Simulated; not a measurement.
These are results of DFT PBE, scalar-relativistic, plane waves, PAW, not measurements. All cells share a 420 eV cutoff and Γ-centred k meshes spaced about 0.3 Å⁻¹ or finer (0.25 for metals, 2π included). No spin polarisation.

These are static total energies at zero pressure.

Two relaxed structures of Sn₂Ge:

A. Space group P-3m1 (No. 164), trigonal, a = 4.511 Å, c = 11.091 Å. Sn on its first site is surrounded by 4 Sn at 2.82–2.86 Å; around Sn on its second site lie 1 Ge at 2.70 Å and 3 Sn at 2.82 Å; Ge has 3 Ge at 2.69 Å and 1 Sn at 2.70 Å.

B. Space group P-3m1 (No. 164), trigonal, a = 4.498 Å, c = 11.058 Å. Sn on its first site is surrounded by 3 Ge at 2.74 Å and 1 Sn at 2.87 Å; around Sn on its second site lie 4 Sn at 2.81–2.87 Å; Ge has 1 Ge at 2.51 Å and 3 Sn at 2.74 Å.

Question: Which arrangement of the elements on these sites is preferred, and by what margin?

Answer: B is lower, by 51 meV/atom. The two share one framework of sites and differ in which element sits where. A has Sn and Ge ordered on diamond sites, space group P-3m1 (No. 164), 32.6 Å³/atom and no gap on its mesh; B has Sn and Ge ordered on diamond sites, space group P-3m1 (No. 164), 32.3 Å³/atom and no gap. Counting Ge atoms around Sn (those within 1.25 times the shortest such distance or 1.15 times the sum of covalent radii; a plus sign parts nearer from farther groups; the shortest distance is added where it is long for a bond; a slash parts the counts of unlike sites), A has Sn 1/3+3 from 4.6 Å and B has Sn 3/3+3 from 4.5 Å. Even the lower one lies +0.04 eV/atom against the reference forms of the elements (uncorrected), so neither is stable at this level. Both come from invented guesses.

The zero gap of P-3m1 at 32.6 Å³/atom, P-3m1 at 32.3 Å³/atom may come from the functional, which often closes small gaps.

Wall time of the runs, where recorded: PBE cell relaxation (12 runs, 3 to 6 atoms), 19 s to 5.4 min each on one thread; PBE phonon run, 14 min on 3 threads. They ran on Intel Xeon at 2.7 GHz. Launch command of the longest: `dft run input.yaml --threads 3 --pin off --max-ram 7680MiB --backend cpu --events-out ev --progress --plain --runs-dir out`. Each time covers all that its run computed. The hosts were shared, and the program was a development build.
